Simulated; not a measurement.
The elements of this relaxed trial crystal are hidden behind letters.

```
lattice vectors (Å)
   2.8799    0.0000    0.0000
  -1.4399    2.4940    0.0000
   0.0000    0.0000   10.6585
fractional positions
X 0.3333 0.6667 0.0000
Z 0.3333 0.6667 0.2574
Z 0.3333 0.6667 0.5000
Z 0.3333 0.6667 0.7426
Q 0.0000 0.0000 0.8632
Q 0.0000 0.0000 0.1368
Q 0.0000 0.0000 0.3782
Q 0.0000 0.0000 0.6218
```

The calculation used an electronic-structure code, DFT PBE, scalar-relativistic, plane waves, PAW. Plane waves to 420 eV, a 12×12×4 mesh through Γ for the 8-atom cell and 0.10 eV Gaussian smearing; no spin polarisation.

- Space group: P-6m2 (No. 187)
- Conventional cell: a = 2.880 Å, c = 10.658 Å
- Volume per atom: 9.57 Å³
- Density: 6.90 g/cm³
- Energy over the elements: −0.70 eV/atom
- Gap on the 12×12×4 mesh of the 8-atom cell: 0.04 eV

Energies are uncorrected and count from the elements' standard states at the same level.

Task: X is a d-block element of period 6, Z is a p-block element of period 3 and Q is a p-block element of period 2. Which elements are they?

Result: X = Ta, Z = Al, Q = N, so the formula is TaAl3N4. Density times volume gives a mean mass of 6.90 × 9.57/1.6605 = 39.8 u per atom, and this set has 39.7 u. Around Ta lie 6 N at 2.21 Å, 2 Al at 2.74 Å and 6 Ta at 2.88 Å; Al on a site of symmetry 3m is surrounded by 6 N at 2.10 Å, 1 Al at 2.59 Å and 1 Ta at 2.74 Å; N on its first site is surrounded by 3 Al at 2.10 Å and 3 Ta at 2.21 Å; 2 more sites not described. Other sets within the hints have nearly the same mass, so mass alone doesn't settle it; this one was computed.

These runs have no spin–orbit coupling, which can matter for Ta. A structure relaxed within its symmetry needn't be a true minimum. Another cell of TaAl3N4 relaxed alike, in P-3m1, lies 277 meV/atom lower, so this cell isn't the stable form at this level.

Wall time of the runs with 8 atoms in the input, where recorded: PBE single point (2 runs), 2.2 to 8.9 s each; PBE cell relaxation (4 runs), 19 to 44 s each. They ran on one thread of Intel Xeon 6975P-C (Granite Rapids). Launch command: `dft run input.yaml --threads 1 --pin off --max-ram 2560MiB --backend cpu --events-out ev --progress --plain --runs-dir out`. This isn't a like-for-like benchmark. The hosts were shared, and the program was a development build.
